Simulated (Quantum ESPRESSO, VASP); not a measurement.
This is a calculation of Be3V for Quantum ESPRESSO 7.5. The cell comes from a database or a generator and needn't be the stable form of this composition.

Contents of pw.in:

```
&CONTROL
  calculation = 'scf'
  prefix = 'pwscf'
  outdir = './tmp'
  pseudo_dir = './pseudo'
  tprnfor = .true.
  tstress = .true.
  disk_io = 'low'
/
&SYSTEM
  ibrav = 0
  nat = 4
  ntyp = 2
  ecutwfc = 55
  ecutrho = 440
  nbnd = 22
  occupations = 'smearing'
  smearing = 'fd'
  degauss = 0.00367493
  nspin = 2
  starting_magnetization(1) = 0
  starting_magnetization(2) = 0.1538
/
&ELECTRONS
  conv_thr = 8d-10
  electron_maxstep = 120
  mixing_beta = 0.3
/
ATOMIC_SPECIES
Be     9.0122 be_pbe_v1.4.uspp.F.UPF
V     50.9415 v_pbe_v1.4.uspp.F.UPF
CELL_PARAMETERS angstrom
   3.3333928800    0.0000000000    0.0000000000
   0.0000000000    3.3333928800    0.0000000000
   0.0000000000    0.0000000000    3.3333928800
ATOMIC_POSITIONS crystal
Be     0.0000000000    0.5000000000    0.5000000000
Be     0.5000000000    0.0000000000    0.5000000000
Be     0.5000000000    0.5000000000    0.0000000000
V      0.0000000000    0.0000000000    0.0000000000
K_POINTS automatic
8 8 8 0 0 0
```

File pp_density.in:

```
&INPUTPP
  prefix = 'pwscf'
  outdir = './tmp'
  filplot = 'density.dat'
  plot_num = 0
/
&PLOT
  nfile = 1
  filepp(1) = 'density.dat'
  iflag = 3
  output_format = 6
  fileout = 'density.cube'
/
```

pp_potential.in

```
&INPUTPP
  prefix = 'pwscf'
  outdir = './tmp'
  filplot = 'potential.dat'
  plot_num = 11
/
&PLOT
  nfile = 1
  filepp(1) = 'potential.dat'
  iflag = 3
  output_format = 6
  fileout = 'potential.cube'
/
```

pp_spin.in

```
&INPUTPP
  prefix = 'pwscf'
  outdir = './tmp'
  filplot = 'spin.dat'
  plot_num = 6
/
&PLOT
  nfile = 1
  filepp(1) = 'spin.dat'
  iflag = 3
  output_format = 6
  fileout = 'spin.cube'
/
```

Potentials or basis: SSSP 1.3 efficiency PBE.

The run is started by

```bash
$ OMP_NUM_THREADS=1 pw.x -in pw.in > pw.out
$ OMP_NUM_THREADS=1 pp.x -in pp_density.in > pp_density.out
$ OMP_NUM_THREADS=1 pp.x -in pp_potential.in > pp_potential.out
$ OMP_NUM_THREADS=1 pp.x -in pp_spin.in > pp_spin.out
```

Task: Set up the same calculation for VASP 6.6.1. Potentials or basis there: PBE PAW files Be, V_sv, 520 eV.

Result: As run (cutoffs and basis follow the program's own potentials, and thresholds, step limits or extra output files can differ):

File INCAR:

```
SYSTEM = Be3V
ALGO = Normal
EDIFF = 1E-7
ENCUT = 520
GGA = PE
ISIF = 2
ISMEAR = -1
ISPIN = 2
LASPH = .True.
LCHARG = .False.
LMAXMIX = 4
LORBIT = 11
LREAL = .False.
LWAVE = .False.
MAGMOM = 0 0 0 2
NBANDS = 22
NELM = 100
PREC = Accurate
SIGMA = 0.05
```

File KPOINTS:

```
k-points
0
Gamma
  8 8 8
  0 0 0
```

Contents of POSCAR:

```
Be3V
1.0
    3.3333928800      0.0000000000      0.0000000000
    0.0000000000      3.3333928800      0.0000000000
    0.0000000000      0.0000000000      3.3333928800
Be V
3 1
Direct
    0.0000000000      0.5000000000      0.5000000000
    0.5000000000      0.0000000000      0.5000000000
    0.5000000000      0.5000000000      0.0000000000
    0.0000000000      0.0000000000      0.0000000000
```

Potentials or basis: VASP PAW PBE potentials, release 64 (Be, V_sv).

Launch:

```bash
$ cat potpaw_PBE.64/Be/POTCAR potpaw_PBE.64/V_sv/POTCAR > POTCAR
$ mpirun -np 1 vasp_std > vasp.out
```

Both were run:

|  | Quantum ESPRESSO | VASP |
| --- | --- | --- |
| Pressure | 4.4 GPa | 4.2 GPa |
| Net moment | 0.00 μB per cell | 0.00 μB per cell |
| Valence electrons inside the program's atomic spheres | Be 3.31; V 10.79 | Be 1.18; V 11.71 |

The potentials hold 25 and 19 valence electrons a cell.

The magnetic state is the one that the start led to; the real crystal's order can differ.

Pressure is positive in compression.

Wall times: PBE single point in Quantum ESPRESSO, 50 s on one thread. They ran on Intel Xeon Platinum 8488C (Sapphire Rapids). The hosts were shared with other jobs, which can slow a run.
